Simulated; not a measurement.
Trial structure of BiSb₂Se, not yet relaxed:

```
Sb Bi Se
1.0
     4.80533    0.00000    0.00000
     0.00000    4.80533    0.00000
     0.00000    0.00000    4.81959
Sb Bi Se
2 1 1
Direct
  0.50000 0.00000 0.50000
  0.00000 0.50000 0.50000
  0.00000 0.00000 0.00000
  0.50000 0.50000 0.00000
```

The calculation used DFT PBE, scalar-relativistic, plane waves, PAW. Cutoff 420 eV; k points 4×4×4 on the computed 4-atom cell (Γ-centred); Gaussian smearing, width 0.10 eV; no spin polarisation.

Formation energies are uncorrected and refer to the elements' standard structures at the same level.

Question: What does a single point on this coarse mesh give?

Answer: The pressure is -1.7 GPa (the mean over three directions, positive in compression), the largest force is 0.00 eV/Å (symmetry fixes the atoms), and the energy is +0.32 eV/atom against the elements. The shortest distance is 3.40 Å.

Question: How much does it gain on relaxing, and where does it end?

Answer: Relaxing gains about 0.13 eV/atom (the start's value is from the coarse mesh, so the gain is rough) in 17 ionic steps and ends at +0.19 eV/atom on the finer mesh. The symmetry stays P4/mmm (No. 123). The volume per atom grows by 1.9 %, from 27.8 to 28.3 Å³. The shortest distance goes from 3.40 Å (Bi–Se and Sb–Sb) to 3.03 Å (Bi–Se and Sb–Sb). The ratio c/a of the conventional cell changes by a factor of 1.43. Conventional cell: a = 4.289 Å, c = 6.163 Å. Sb has 4 Sb at 3.03 Å; Bi is surrounded by 4 Se at 3.03 Å; Se has 4 Bi at 3.03 Å.

The last run used a 10×10×10 mesh for its 4-atom cell and Gaussian smearing of 0.10 eV. Weakly bound directions are ill-defined at this level, which has no dispersion term. These runs have no spin–orbit coupling, which can matter for Bi and Sb. An odd number of electrons in the primitive cell allows no gap without spin; a larger cell or a magnetic state could open one. The cell is a metal run without spin; a magnetic state may lie lower. The reference form of Se is held partly by dispersion forces, which this level lacks. The relaxation can't lower the symmetry of the start. Symmetry constrained the relaxation, so the result can be a saddle point. Another cell of BiSb2Se relaxed alike, in P4/mmm, lies 146 meV/atom lower, so this cell isn't the stable form at this level.

Wall-clock times with 4 atoms in the input, where recorded: PBE single point, 8.7 s; PBE cell relaxation (2 runs), 4.1 to 18 min each. They ran on one thread of Intel Xeon at 2.5 GHz (Skylake/Cascade Lake). Launch command: `dft run input.yaml --threads 1 --pin off --max-ram 2560MiB --backend cpu --events-out ev --progress --plain --runs-dir out`. Each time covers all that its run computed. The hosts were shared, and the program was a development build.
